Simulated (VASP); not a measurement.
A run of VASP 6.6.1 is set up as follows.

Contents of INCAR:

```
  PREC = Accurate
  ENCUT = 520
  EDIFF = 1E-6
  ISMEAR = 0
  SIGMA = 0.05
  LREAL = F
  LASPH = T
  NELM = 120
  ALGO = Normal
  ISIF = 2
  LWAVE = F
  LCHARG = F
  LDIPOL = T
  IDIPOL = 3
  DIPOL = 0.5 0.5 0.501
  GGA = PS
  IBRION = 2
  NSW = 90
  EDIFFG = -0.02
```

The input KPOINTS:

```
regular mesh
0
Gamma
  10 10 1
```

The input POSCAR:

```
Si8H
1.0
    3.8436203400      0.0000000000      0.0000000000
   -1.9218101200      3.3286729000      0.0000000000
    0.0000000000      0.0000000000     30.3791969200
Si H
8 1
Direct
    0.0000000000      0.0000000000      0.3568192600
    0.6666670000      0.3333330000      0.3826454700
    0.6666670000      0.3333330000      0.4601240800
    0.3333330000      0.6666670000      0.4859502900
    0.3333330000      0.6666670000      0.5634289000
    0.0000000000      0.0000000000      0.5892551000
    0.0000000000      0.0000000000      0.6667304300
    0.6666670000      0.3333330000      0.6925566300
    0.0000000000      0.0000000000      0.3074433700
```

Potentials or basis: VASP PAW PBE potentials, release 64 (Si, H).

Launch:

```sh
$ cat potpaw_PBE.64/Si/POTCAR potpaw_PBE.64/H/POTCAR > POTCAR
$ mpirun -np 1 vasp_std > vasp.out
```

Task: What does it give for the energy gained by relaxing?

Result: 7.2 meV/atom.

Task: Predict the band gap on the k mesh.

Result: None (metal or under the smearing width).

The path:
| step | energy change (eV) | largest force (eV/Å) | pressure (GPa) |
| --- | --- | --- | --- |
| 1 | 0.0000 | 0.7765 | -0.20 |
| 2 | -0.0409 | 0.4159 | -0.17 |
| 3 | -0.0439 | 0.3139 | -0.16 |
| 4 | -0.0551 | 0.1917 | -0.07 |
| 5 | -0.0552 | 0.2164 | -0.06 |
| 6 | -0.0602 | 0.0941 | -0.03 |
| 7 | -0.0605 | 0.0979 | -0.02 |
| 8 | -0.0618 | 0.0672 | 0.00 |
| 9 | -0.0624 | 0.0933 | 0.03 |
| 10 | -0.0634 | 0.0612 | 0.05 |
| 11 | -0.0637 | 0.0729 | 0.07 |
| 12 | -0.0642 | 0.0458 | 0.09 |
| 13 | -0.0643 | 0.0563 | 0.11 |
| 14 | -0.0647 | 0.0588 | 0.13 |
| 15 | -0.0647 | 0.0710 | 0.13 |
| 16 | -0.0650 | 0.0482 | 0.16 |
| 17 | -0.0650 | 0.0463 | 0.16 |
| 18 | -0.0651 | 0.0144 | 0.18 |

Caveat: the PAW data sets were made with another functional, which shifts forces and pressure a little.

The PBEsol relaxation behind this (9 atoms in its input) took 18 min of wall time on one MPI rank of Intel Xeon 6975P-C (Granite Rapids). The host was shared, so the time is rough.
